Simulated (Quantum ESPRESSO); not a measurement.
# Pb(111) under a row of overlayers, part 2 of 11

Which overlayers raise and which lower the work function of Pb(111), and does electronegativity predict it?

Quantum ESPRESSO 7.5; plane-wave DFT, PBE, GBRV ultrasoft pseudopotentials.

So far. Step 2 (Relaxing the ions, clean face, with nosym = False): The message: “checkallsym (1): some of the original symmetry operations not satisfied”. The slab starts symmetric, and holding atoms on one side alone breaks that symmetry at the first step; without symmetry the check falls away, at the price of more k points.

## 3. Relaxation with pw.x, clean face

The run is repeated without symmetry.

The upper layers and the overlayer are relaxed in a plain periodic cell; the small field of the images is left in for this step. Atoms flagged 0 0 0 are held.

clean.relax.in reads:

```
&control
  prefix = 'clean.relax'
  outdir = './out'
  pseudo_dir = './pseudo'
  nstep = 40
  forc_conv_thr = 0.001
  calculation = 'relax'
/
&system
  ibrav = 0
  nat = 5
  ntyp = 1
  ecutwfc = 40
  ecutrho = 200
  occupations = 'smearing'
  smearing = 'mv'
  degauss = 0.02
  nosym = .true.
/
&electrons
  conv_thr = 1e-07
  mixing_beta = 0.4
  electron_maxstep = 120
  mixing_mode = 'local-TF'
/
&ions
/
ATOMIC_SPECIES
  Pb  207.2000  pb_pbe_v1.uspp.F.UPF
CELL_PARAMETERS angstrom
  3.50017856687341 0.00000000000000 0.00000000000000
  1.75008928343671 3.03124355669418 0.00000000000000
  0.00000000000000 0.00000000000000 27.43153532995459
ATOMIC_POSITIONS crystal
  Pb  0.666666666700 0.666666666700 0.291635152892 0 0 0
  Pb  0.000000000000 0.000000000000 0.395817576446 0 0 0
  Pb  0.333333333300 0.333333333300 0.500000000000 0 0 0
  Pb  0.666666666700 0.666666666700 0.604182423554
  Pb  0.000000000000 0.000000000000 0.708364847108
K_POINTS automatic
  12 12 1 0 0 0
```

Launch:

```bash
OMP_NUM_THREADS=1 mpirun -n 8 pw.x -nk 8 -in clean.relax.in > clean.relax.out
```

The program printed:

```text
[banner, memory and clock lines left out]
Program PWSCF v.7.5 starts
[citation notice left out]

[...]
bravais-lattice index     =            0
     lattice parameter (alat)  =       6.6144  a.u.
     unit-cell volume          =    1964.0736 (a.u.)^3
     number of atoms/cell      =            5
     number of atomic types    =            1
     number of electrons       =        70.00
     number of Kohn-Sham states=           42
     kinetic-energy cutoff     =      40.0000  Ry
     charge density cutoff     =     200.0000  Ry
     scf convergence threshold =      1.0E-07
     mixing beta               =       0.4000
     number of iterations used =            8  local-TF  mixing
     energy convergence thresh.=      1.0E-04
     force convergence thresh. =      1.0E-03
     Exchange-correlation= SLA  PW   PBE  PBE
                           (   1   4   3   4   0   0   0)
     nstep                     =           40

[...]
PseudoPot. # 1 for Pb read from file:
     ./pseudo/pb_pbe_v1.uspp.F.UPF
     Pseudo is Ultrasoft + core correction, Zval = 14.0
     Generated by new atomic code, or converted to UPF format
     Using radial grid of  899 points,  6 beta functions with:
                l(1) =   0
                l(2) =   0
                l(3) =   1
                l(4) =   1
                l(5) =   2
                l(6) =   2
     Q(r) pseudized with  6 coefficients,  rinner =    1.000   1.000   1.000
                                                       1.000   1.000

     atomic species   valence    mass     pseudopotential
     Pb               14.00   207.20000     Pb( 1.00)

     No symmetry found

[...]
number of k points=    74  Marzari-Vanderbilt smearing, width (Ry)=  0.0200
[...]
Dense  grid:    93719 G-vectors     FFT dimensions: (  30,  30, 240)

     Smooth grid:    66971 G-vectors     FFT dimensions: (  27,  27, 216)

     Check: negative core charge=   -0.000007

     Initial potential from superposition of free atoms

     starting charge      69.9882, renormalised to      70.0000

     negative rho (up, down):  7.928E-02 0.000E+00
     Starting wfcs are   45 randomized atomic wfcs

     per-process dynamical memory:   120.8 Mb

     Self-consistent Calculation

     iteration #  1     ecut=    40.00 Ry     beta= 0.40
     Davidson diagonalization with overlap
     ethr =  1.00E-02,  avg # of iterations =  2.5

     Threshold (ethr) on eigenvalues was too large:
     Diagonalizing with lowered threshold

     Davidson diagonalization with overlap
     ethr =  9.36E-05,  avg # of iterations =  4.4

     negative rho (up, down):  7.808E-02 0.000E+00

     total energy              =    -820.75920666 Ry
     estimated scf accuracy    <       0.07636109 Ry

     iteration #  2     ecut=    40.00 Ry     beta= 0.40
[...]
negative rho (up, down):  7.722E-02 0.000E+00

[...]
total energy              =    -820.74957267 Ry
     estimated scf accuracy    <       0.04826662 Ry

     iteration #  3     ecut=    40.00 Ry     beta= 0.40
[...]
negative rho (up, down):  7.808E-02 0.000E+00

[...]
total energy              =    -820.75345924 Ry
     estimated scf accuracy    <       0.00253637 Ry

     iteration #  4     ecut=    40.00 Ry     beta= 0.40
[...]
negative rho (up, down):  7.878E-02 0.000E+00

[...]
total energy              =    -820.75321295 Ry
     estimated scf accuracy    <       0.00225699 Ry

     iteration #  5     ecut=    40.00 Ry     beta= 0.40
[...]
negative rho (up, down):  7.775E-02 0.000E+00

[...]
total energy              =    -820.75329313 Ry
     estimated scf accuracy    <       0.00080644 Ry

     iteration #  6     ecut=    40.00 Ry     beta= 0.40
[...]
negative rho (up, down):  7.843E-02 0.000E+00

[...]
total energy              =    -820.75327800 Ry
     estimated scf accuracy    <       0.00035590 Ry

     iteration #  7     ecut=    40.00 Ry     beta= 0.40
[...]
negative rho (up, down):  8.175E-02 0.000E+00

[...]
total energy              =    -820.75351187 Ry
     estimated scf accuracy    <       0.00014224 Ry

     iteration #  8     ecut=    40.00 Ry     beta= 0.40
[...]
negative rho (up, down):  8.186E-02 0.000E+00

[...]
total energy              =    -820.75355851 Ry
     estimated scf accuracy    <       0.00001348 Ry

     iteration #  9     ecut=    40.00 Ry     beta= 0.40
[...]
negative rho (up, down):  8.113E-02 0.000E+00

[...]
total energy              =    -820.75358149 Ry
     estimated scf accuracy    <       0.00000497 Ry

     iteration # 10     ecut=    40.00 Ry     beta= 0.40
[...]
negative rho (up, down):  8.110E-02 0.000E+00

[...]
total energy              =    -820.75358233 Ry
     estimated scf accuracy    <       0.00000053 Ry

     iteration # 11     ecut=    40.00 Ry     beta= 0.40
[...]
negative rho (up, down):  8.118E-02 0.000E+00

[...]
End of self-consistent calculation

          k = 0.0000 0.0000 0.0000 (  8445 PWs)   bands (ev):

   -13.0254 -13.0096 -13.0090 -12.9900 -12.9900 -12.9444 -12.9444 -12.9442
   -12.9442 -12.9441 -12.9422 -12.9388 -12.9388 -12.9151 -12.9151 -12.8352
   -12.8351 -12.8285 -12.8285 -12.8250 -12.8250 -12.7334 -12.7334 -12.7025
   -12.7025  -7.4920  -7.0126  -6.2943  -5.3308  -4.4252   0.4721   1.9555
     3.9163   5.9948   7.3219   7.4056   8.7209   8.9201   9.8087   9.8087
    10.1738  10.1738

          k = 0.0000 0.0962 0.0000 (  8467 PWs)   bands (ev):

   -13.0197 -13.0033 -13.0024 -12.9932 -12.9750 -12.9534 -12.9518 -12.9436
   -12.9328 -12.9310 -12.9285 -12.9280 -12.9247 -12.9109 -12.9017 -12.8483
   -12.8426 -12.8323 -12.8263 -12.8244 -12.8209 -12.7409 -12.7333 -12.7137
   -12.7018  -7.3733  -6.8949  -6.1797  -5.2233  -4.3290   0.6055   2.0708
     4.0067   6.0613   7.4113   7.5061   8.4828   8.7276   8.9008   8.9891
     9.3167   9.4942

[...]
the Fermi energy is     4.1736 ev

!    total energy              =    -820.75358307 Ry
     estimated scf accuracy    <       0.00000005 Ry
[...]
per-process dynamical memory:   148.5 Mb

     Self-consistent Calculation

     iteration #  1     ecut=    40.00 Ry     beta= 0.40
     Davidson diagonalization with overlap
     ethr =  1.00E-06,  avg # of iterations =  5.1

     Threshold (ethr) on eigenvalues was too large:
     Diagonalizing with lowered threshold

     Davidson diagonalization with overlap
     ethr =  5.50E-09,  avg # of iterations =  3.9

     negative rho (up, down):  8.115E-02 0.000E+00

     total energy              =    -820.75365327 Ry
     estimated scf accuracy    <       0.00000430 Ry

     iteration #  2     ecut=    40.00 Ry     beta= 0.40
[...]
negative rho (up, down):  8.115E-02 0.000E+00

[...]
total energy              =    -820.75365302 Ry
     estimated scf accuracy    <       0.00000233 Ry

     iteration #  3     ecut=    40.00 Ry     beta= 0.40
[...]
negative rho (up, down):  8.114E-02 0.000E+00

[...]
End of self-consistent calculation

[...]
the Fermi energy is     4.1742 ev

!    total energy              =    -820.75365316 Ry
     estimated scf accuracy    <       0.00000002 Ry
     smearing contrib. (-TS)   =      -0.00123251 Ry
     internal energy E=F+TS    =    -820.75242065 Ry

     The total energy is F=E-TS. E is the sum of the following terms:
     one-electron contribution =   -3480.96628953 Ry
     hartree contribution      =    1775.84528099 Ry
     xc contribution           =    -316.88164607 Ry
     ewald contribution        =    1201.25023395 Ry

     convergence has been achieved in   3 iterations

     negative rho (up, down):  8.114E-02 0.000E+00

     Forces acting on atoms (cartesian axes, Ry/au):

     atom    1 type  1   force =    -0.00000010   -0.00000001    0.00144907
     atom    2 type  1   force =     0.00000020   -0.00000048   -0.00838882
     atom    3 type  1   force =     0.00000149    0.00000053    0.00013543
     atom    4 type  1   force =    -0.00000019    0.00000070    0.00792436
     atom    5 type  1   force =    -0.00000140   -0.00000074   -0.00112004

     Total force =     0.008003     Total SCF correction =     0.000506
     Energy error            =      7.0E-05 Ry
     Gradient error          =      7.9E-03 Ry/Bohr

     number of scf cycles    =   2
     number of bfgs steps    =   1

     energy             old  =    -820.7535830667 Ry
     energy             new  =    -820.7536531612 Ry

     CASE: energy            _new < energy            _old

     WARNING: bfgs curvature condition failed, Theta= 0.860
     new trust radius        =       0.0093016241 bohr
     new conv_thr            =       0.0000000010 Ry

ATOMIC_POSITIONS (crystal)
Pb               0.6666666667        0.6666666667        0.2916351529    0   0   0
Pb               0.0000000000        0.0000000000        0.3958175764    0   0   0
Pb               0.3333333333        0.3333333333        0.5000000000    0   0   0
Pb               0.6666670325        0.6666655748        0.6045249833
Pb               0.0000012272        0.0000000044        0.7083071772

[...]
NEW-OLD atomic charge density approx. for the potential

     Check: negative core charge=   -0.000007

     negative rho (up, down):  8.126E-02 0.000E+00

     per-process dynamical memory:   166.6 Mb

     Self-consistent Calculation

     iteration #  1     ecut=    40.00 Ry     beta= 0.40
     Davidson diagonalization with overlap
     ethr =  1.00E-06,  avg # of iterations =  5.0

     Threshold (ethr) on eigenvalues was too large:
     Diagonalizing with lowered threshold

     Davidson diagonalization with overlap
     ethr =  1.56E-08,  avg # of iterations =  1.9

     negative rho (up, down):  8.127E-02 0.000E+00

     total energy              =    -820.75372496 Ry
     estimated scf accuracy    <       0.00001184 Ry

[...]
iteration #  7     ecut=    40.00 Ry     beta= 0.40
[...]
negative rho (up, down):  8.127E-02 0.000E+00

[...]
End of self-consistent calculation

          k = 0.0000 0.0000 0.0000 (  8445 PWs)   bands (ev):

   -13.0247 -13.0090 -13.0076 -12.9890 -12.9890 -12.9441 -12.9441 -12.9437
   -12.9437 -12.9433 -12.9413 -12.9379 -12.9379 -12.9147 -12.9147 -12.8345
   -12.8345 -12.8277 -12.8277 -12.8241 -12.8241 -12.7320 -12.7320 -12.7019
   -12.7019  -7.4879  -7.0186  -6.2957  -5.3233  -4.4261   0.4738   1.9537
     3.9203   5.9996   7.3223   7.4083   8.7238   8.9185   9.8123   9.8123
    10.1702  10.1702

          k = 0.0000 0.0962 0.0000 (  8467 PWs)   bands (ev):

   -13.0190 -13.0027 -13.0012 -12.9922 -12.9740 -12.9529 -12.9514 -12.9427
   -12.9321 -12.9302 -12.9282 -12.9274 -12.9240 -12.9105 -12.9013 -12.8476
   -12.8419 -12.8314 -12.8255 -12.8236 -12.8200 -12.7394 -12.7318 -12.7130
   -12.7012  -7.3693  -6.9008  -6.1811  -5.2159  -4.3300   0.6072   2.0691
     4.0105   6.0660   7.4117   7.5087   8.4860   8.7274   8.9022   8.9853
     9.3203   9.4937

[...]
the Fermi energy is     4.1598 ev

!    total energy              =    -820.75450185 Ry
     estimated scf accuracy    <          3.9E-10 Ry
     smearing contrib. (-TS)   =      -0.00127406 Ry
     internal energy E=F+TS    =    -820.75322780 Ry

     The total energy is F=E-TS. E is the sum of the following terms:
     one-electron contribution =   -3417.02762143 Ry
     hartree contribution      =    1743.85526007 Ry
     xc contribution           =    -316.87169207 Ry
     ewald contribution        =    1169.29082563 Ry

     convergence has been achieved in  10 iterations

     negative rho (up, down):  8.508E-02 0.000E+00

     Forces acting on atoms (cartesian axes, Ry/au):

     atom    1 type  1   force =    -0.00000004   -0.00000001    0.00171520
     atom    2 type  1   force =    -0.00000003   -0.00000002   -0.00774885
     atom    3 type  1   force =     0.00000002   -0.00000016    0.00507895
     atom    4 type  1   force =     0.00000047    0.00000058   -0.00127084
     atom    5 type  1   force =    -0.00000043   -0.00000039    0.00222554

     Total force =     0.002563     Total SCF correction =     0.000100
     Energy error            =      9.0E-05 Ry
     Gradient error          =      2.2E-03 Ry/Bohr

     number of scf cycles    =  14
     number of bfgs steps    =  13

     energy             old  =    -820.7544113996 Ry
     energy             new  =    -820.7545018533 Ry

     CASE: energy            _new < energy            _old

     new trust radius        =       0.0796405477 bohr
     new conv_thr            =       0.0000000010 Ry

ATOMIC_POSITIONS (crystal)
Pb               0.6666666667        0.6666666667        0.2916351529    0   0   0
Pb               0.0000000000        0.0000000000        0.3958175764    0   0   0
Pb               0.3333333333        0.3333333333        0.5000000000    0   0   0
Pb               0.6666777522        0.6666531937        0.6100585466
Pb               0.0000183326       -0.0000004114        0.7124489143

[...]
NEW-OLD atomic charge density approx. for the potential

     Check: negative core charge=   -0.000007

     negative rho (up, down):  8.357E-02 0.000E+00

     per-process dynamical memory:   148.5 Mb

     Self-consistent Calculation

     iteration #  1     ecut=    40.00 Ry     beta= 0.40
     Davidson diagonalization with overlap
     ethr =  1.00E-06,  avg # of iterations = 13.1

     negative rho (up, down):  8.361E-02 0.000E+00

     total energy              =    -820.75458542 Ry
     estimated scf accuracy    <       0.00011761 Ry

     iteration #  2     ecut=    40.00 Ry     beta= 0.40
[...]
negative rho (up, down):  8.373E-02 0.000E+00

[...]
total energy              =    -820.75457802 Ry
     estimated scf accuracy    <       0.00006837 Ry

     iteration #  3     ecut=    40.00 Ry     beta= 0.40
[...]
```

Elapsed: 20 min, on 8 MPI ranks of Arm Neoverse V2, shared host; peak memory 1.4 GiB.

Relaxation path:

```
step  energy less that of the first step (eV)  largest force (eV/Å)
   1                                   0.0000                0.2174
   2                                  -0.0010                0.2037
   3                                  -0.0019                0.1867
   4                                  -0.0033                0.1661
   5                                  -0.0049                0.1349
   6                                  -0.0068                0.0879
   7                                  -0.0082                0.0664
   8                                  -0.0084                0.0792
   9                                  -0.0086                0.0824
  10                                  -0.0089                0.0834
  11                                  -0.0095                0.0834
  12                                  -0.0102                0.0805
  13                                  -0.0113                0.0724
  14                                  -0.0125                0.0572
  15                                  -0.0136                0.0269
  16                                  -0.0139                0.0157
```

The atoms that moved most (Å):

```
atom     dx     dy     dz  length
 Pb4  0.000  0.000  0.171   0.171
 Pb5  0.000  0.000  0.134   0.134
```

The relaxation lowers the energy by 3 meV an atom. On the free atoms the largest force ends at 0.016 eV/Å.

This step gave:

```
free energy  : -11166.9353 eV
Fermi energy : 4.150 eV
```

(Part 2 of 11 ends here.)

[Logs are printed without paths, hosts, clocks, repeated set-up lines and the standing remarks that a program may print on its own settings, such as how far it seeks lower states.]

[Hosts, paths, dates, database ids (printed as entryN), source tags and the programs' standing remarks are cut or masked in the printed files.]

[Maps of the electrostatic potential energy from the unnamed code leave out the sawtooth potential of an applied field or a dipole correction, so their vacuum need not be flat; planar profiles and work functions include it.]
